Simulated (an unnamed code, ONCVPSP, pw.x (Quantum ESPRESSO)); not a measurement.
**Equation-of-state test of one ONCV potential (germanium (Ge))**

ONCVPSP 4.0.1.1 (patched build) input, shortened (lines: element, Z, core and valence counts, functional; n l f; lmax; l rc ep ncon nbas qcut; lloc lpopt rc5 dvloc0; l nproj debl; icmod fcfact rcfact), PBE, scalar-relativistic:

```
  Ge 32.00    6    2        4      upf
    1    0    2.00
    2    0    2.00
    2    1    6.00
    3    0    2.00
    3    1    6.00
    3    2   10.00
    4    0    2.00
    4    1    2.00
    2
    0    1.90    0.00    4    8    3.50
    1    2.10    0.00    4    7    3.40
    2    1.80    0.14    4    7    5.20
    4    5    1.30    0.00
    0    1    2.70
    1    2    2.80
    2    1    1.80
    3    2.75    1.70
```

Atomic tests: cutoffs needed: 13 Ha and 44 Ha (the cutoffs (Ha) at which the residual kinetic energy of the hardest occupied pseudo-wave falls to 1 and 0.1 mHa per electron); ghost test: no bound ghost flagged; GHOST(+) flagged for s at 0.83 eV; configuration tests: 1 of 4 tests not solved or not reliable.

Crystal test: fcc Ge in pw.x 7.5, no spin, 13³ k-points, Fermi–Dirac smearing 0.01 Ry, cutoffs 105/420 Ry. The reference is all-electron LAPW (unnamed code) with the same functional, mesh and smearing; V0 and B0 come from Birch–Murnaghan fits to the pressures at five volumes. Errors are pseudo minus all-electron; Δ is the rms difference of the E(V) curves that follow from these fits, minima aligned, over ±6 % about the mean V0. Mesh and smearing are coarse, so the numbers serve the comparison and aren't converged zero-temperature values; the lattice is a test structure that the element need not adopt.

All-electron: a0 = 4.278 Å (V0 = 19.58 Å³/atom), B0 = 60.8 GPa.

Q: How far does the potential miss the all-electron equation of state?

A: mean pressure error (GPa): -1.86; a0 (Å): 4.234; a0 error (%): -1.03; B0 error (%): +5.5; Δ (meV/atom): 8.1. This is a poor potential for the solid. The generator flags a localised state at positive energy (s at 1 eV). Atomic configuration tests: 1 of 4 tests not solved or not reliable.

```
V (Å³/atom)  P all-electron (GPa)  P pseudo (GPa)
     18.596                  3.50            1.37
     19.086                  1.64           -0.35
     19.575                  0.01           -1.85
     20.064                 -1.41           -3.15
     20.554                 -2.66           -4.28
```

Q: At the middle volume, how do free energy and pressure move when the wave cutoff is lowered (ecutrho kept at four times it)?

A:

```tsv
cutoff (Ry)	shift of F (meV/atom)	shift of P (GPa)
47	+53.9	+0.02
63	+31.2	+0.32
84	+16.0	-0.24
```

Input at the middle volume:

```
&control
  calculation='scf', prefix='x', pseudo_dir='./', outdir='./tmp', tstress=.true., disk_io='none'
/
&system
  ibrav=0, nat=1, ntyp=1, ecutwfc=105, ecutrho=420, nbnd=9,
  occupations='smearing', smearing='fd', degauss=0.01
/
&electrons
  conv_thr=1e-09, mixing_beta=0.4, electron_maxstep=70
/
ATOMIC_SPECIES
Ge 1.0 Ge.UPF
CELL_PARAMETERS angstrom
  0.00000000 2.13906472 2.13906472
  2.13906472 0.00000000 2.13906472
  2.13906472 2.13906472 0.00000000
ATOMIC_POSITIONS crystal
Ge 0.0000 0.0000 0.0000
K_POINTS automatic
13 13 13 0 0 0
```

```bash
pw.x < Ge.scf.in > Ge.scf.out
```

Lines of the output:

```
Message from routine setup:
     using ibrav=0 with symmetry is DISCOURAGED, use correct ibrav instead
     lattice parameter (alat)  =       5.7166  a.u.
     unit-cell volume          =     132.0986 (a.u.)^3
     number of electrons       =         4.00
     number of Kohn-Sham states=            9
     kinetic-energy cutoff     =     105.0000  Ry
     charge density cutoff     =     420.0000  Ry
     scf convergence threshold =      1.0E-09
     Exchange-correlation= PBE
     number of k points=    84  Fermi-Dirac smearing, width (Ry)=  0.0100
     iteration #  1     ecut=   105.00 Ry     beta= 0.40
     total energy              =      -9.52413913 Ry
     estimated scf accuracy    <       0.00150383 Ry
     iteration #  2     ecut=   105.00 Ry     beta= 0.40
     total energy              =      -9.52409485 Ry
     estimated scf accuracy    <       0.00043651 Ry
     iteration #  3     ecut=   105.00 Ry     beta= 0.40
     total energy              =      -9.52412493 Ry
     estimated scf accuracy    <       0.00000944 Ry
     iteration #  4     ecut=   105.00 Ry     beta= 0.40
     total energy              =      -9.52412585 Ry
     estimated scf accuracy    <       0.00000002 Ry
     iteration #  5     ecut=   105.00 Ry     beta= 0.40
     total energy              =      -9.52412594 Ry
     estimated scf accuracy    <          3.4E-09 Ry
     iteration #  6     ecut=   105.00 Ry     beta= 0.40
     total energy              =      -9.52412594 Ry
     estimated scf accuracy    <          5.1E-09 Ry
     iteration #  7     ecut=   105.00 Ry     beta= 0.40
     the Fermi energy is     7.4495 ev
!    total energy              =      -9.52412594 Ry
     estimated scf accuracy    <          2.7E-11 Ry
     smearing contrib. (-TS)   =      -0.00216113 Ry
     The total energy is F=E-TS. E is the sum of the following terms:
     one-electron contribution =       3.78979188 Ry
     hartree contribution      =       0.09438632 Ry
     xc contribution           =      -4.33225384 Ry
     ewald contribution        =      -9.07388917 Ry
     convergence has been achieved in   7 iterations
          total   stress  (Ry/bohr**3)                   (kbar)     P=      -18.48
     Message from routine punch:
     Nothing written, as per user request (disk_io='none')
```

The run at the middle volume (84 k-points, 7 iterations) took about 25 s on one core of a shared host (Intel(R) Xeon(R) 6975P-C, 64 threads, 496 GiB, load 60).
